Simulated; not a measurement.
The calculation used DFT PBE, scalar-relativistic, plane waves, PAW. All cells share a 420 eV cutoff and Γ-centred k meshes spaced about 0.3 Å⁻¹ or finer (0.25 for metals, 2π included). No spin polarisation in the final relaxations.

All energies are static (0 K, no zero-point motion). All come from trial cells, and lower structures may exist.

Problem. These unrelaxed guesses for LaBe2 are each relaxed within their symmetry. Order them by the energy at which they end, lowest first.
A.

Space group P3m1 (No. 156). a = 4.244 Å, b = 4.244 Å, c = 5.948 Å, α = 90.00°, β = 90.00°, γ = 120.00°
```tsv
atom	site	symmetry	x	y	z
La	1a	3m.	0.0000	0.0000	0.7691
La	1b	3m.	0.3333	0.6667	0.0298
Be	3d	.m.	0.5548	0.4452	0.5267
Be	1a	3m.	0.0000	0.0000	0.2043
```

B.

Space group I4_1/amd:1 (No. 141). a = 3.881 Å, b = 3.881 Å, c = 12.414 Å, α = 90.00°, β = 90.00°, γ = 90.00°
```
atom  site  symmetry       x       y       z
  La    4a      -4m2  0.0000  0.5000  0.2500
  Be    8e      2mm. 0.5000  0.0000  0.1659
```

C.

Space group Imma (No. 74). a = 4.153 Å, b = 6.472 Å, c = 7.107 Å, α = 90.00°, β = 90.00°, γ = 90.00°
```tsv
atom	site	symmetry	x	y	z
La	4e	mm2	0.5000	0.7500	0.5273
Be	8h	m..	0.0000	0.0404	0.6660
```

Solution. A (ends in P3m1, 0 meV/atom), C (ends in Imma, 86 meV/atom), B (ends in I4_1/amd, ThSi2 type, 163 meV/atom). Even the lowest end lies +0.07 eV/atom against the elements.

With atoms moved at random, P3m1 and Imma came back. Without a clear test, and held by symmetry: I4_1/amd. Some types were kept out of the candidates beforehand, so the set may lack a known form.

Timing: 6 of the runs behind this (PBE cell relaxation; inputs of 6 atoms) took 34 s to 3.2 min of wall time each (median 75 s), on one thread of Intel Xeon at 2.7 GHz. Launch command: `dft run input.yaml --threads 1 --pin off --max-ram 2560MiB --backend cpu --events-out ev --progress --plain --runs-dir out`. The hosts were shared, so the times are rough. The program was a development build.
